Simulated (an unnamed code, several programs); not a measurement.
Ag2IBr, ordered on the rocksalt lattice (R-3m) with 4 atoms a cell, relaxed with r2SCAN in the unnamed code (plane waves, PAW): space group R-3m (No. 166), trigonal; a = 4.234 Å, c = 20.461 Å in the conventional setting, 26.47 Å³ an atom. Br is surrounded by 6 Ag at 2.94 Å; I is surrounded by 6 Ag at 3.02 Å; Ag is surrounded by 3 Br at 2.94 Å and 3 I at 3.02 Å. The cell was then scaled with its shape and fractional coordinates held, which makes it stiffer than a relaxed compression. All values are calculated for a non-magnetic cell, which may be hypothetical.

```tsv
V (Å³/atom)	E (meV/atom)
24.883	14.14
26.471	0.00
27.266	2.94
28.060	11.06
```

Q: Pass a cubic E = c₀ + c₁u + c₂u² + c₃u³, with u = V − 26.670 Å³, through these points.

A: c₀ = 0.19, c₁ = +1.906, c₂ = 4.772, c₃ = -0.3714 (meV and Å³).

Q: Where is the minimum, and what bulk modulus follows?

A: dE/du = 0 at u = -0.195, so V₀ = 26.47 Å³. B = V₀ d²E/dV² = 26.47 × (2c₂ + 6c₃u) = 26.47 × 9.980 = 264 meV/Å³, and 1 meV/Å³ is 0.16022 GPa: 42 GPa. A third-order Birch-Murnaghan fit to all five points gives 26.47 Å³ and 42 GPa.

Q: Predict the energy and the pressure at the withheld volume, 25.677 Å³.

A: With u = -0.993: E ≈ 3.37 meV and P = −dE/dV ≈ +1.39 GPa. The run gives 3.30 meV and, from its stress, +1.38 GPa.

Run times: 5 of the runs behind this (r2SCAN single point; inputs of 4 atoms) took 7.4 to 9.3 s of wall time each (median 7.8 s), on 2 threads of Arm Neoverse V2. Launch command: `dft run input.yaml --threads 2 --pin off --max-ram 2764MiB --backend cpu --events-out ev --progress --plain --runs-dir out`. The hosts were shared, so the times are rough. The unnamed code was a development build.
